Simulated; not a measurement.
Computed with DFT PBE, scalar-relativistic, plane waves, PAW. All cells share a 420 eV cutoff and Γ-centred k meshes spaced at most about 0.3 Å⁻¹ (about 0.25 or finer for metals, 2π included). No spin polarisation.

These are static total energies at zero pressure.

Two relaxed structures of Li₃LaTe:

A.

Space group P4/mmm (No. 123). a = 3.825 Å, b = 3.825 Å, c = 10.594 Å, α = 90.00°, β = 90.00°, γ = 90.00°
```tsv
atom	site	symmetry	x	y	z
Li	2h	4mm	0.5000	0.5000	0.2497
Li	1b	4/mmm	0.0000	0.0000	0.5000
La	1a	4/mmm	0.0000	0.0000	0.0000
Te	1d	4/mmm	0.5000	0.5000	0.5000
```

B.

Space group Pm-3m (No. 221). a = 5.134 Å, b = 5.134 Å, c = 5.134 Å, α = 90.00°, β = 90.00°, γ = 90.00°
| atom | site | symmetry | x | y | z |
| --- | --- | --- | --- | --- | --- |
| Li | 3c | 4/mm.m | 0.0000 | 0.5000 | 0.5000 |
| La | 1a | m-3m | 0.0000 | 0.0000 | 0.0000 |
| Te | 1b | m-3m | 0.5000 | 0.5000 | 0.5000 |

Task: Which is lower in energy, and by how much?

Result: A is lower, by 49 meV/atom. A has space group P4/mmm (No. 123), 31.0 Å³/atom and no gap on its mesh; B has the antiperovskite type, space group Pm-3m (No. 221), 27.1 Å³/atom and no gap. Counting La or Li atoms around Te (for each partner element, those within 1.25 times its shortest distance or 1.15 times the sum of covalent radii, where it is the nearest in units of that sum or under 1.3; a plus sign parts groups by distance over the sum of covalent radii), A has Te 6 and B has Te 6+8. The lower one is the more open, so pressure narrows the difference. Both come from invented guesses. The lowest form computed isn't among them: it has space group I4mm (No. 107), 24.5 Å³/atom and lies 0.37 eV/atom below the best shown.

Spin–orbit coupling, which can matter for Te, is left out. Cells relaxed within their symmetry can be saddle points. Some candidate types were left out of the draw beforehand, so a known form may be missing.
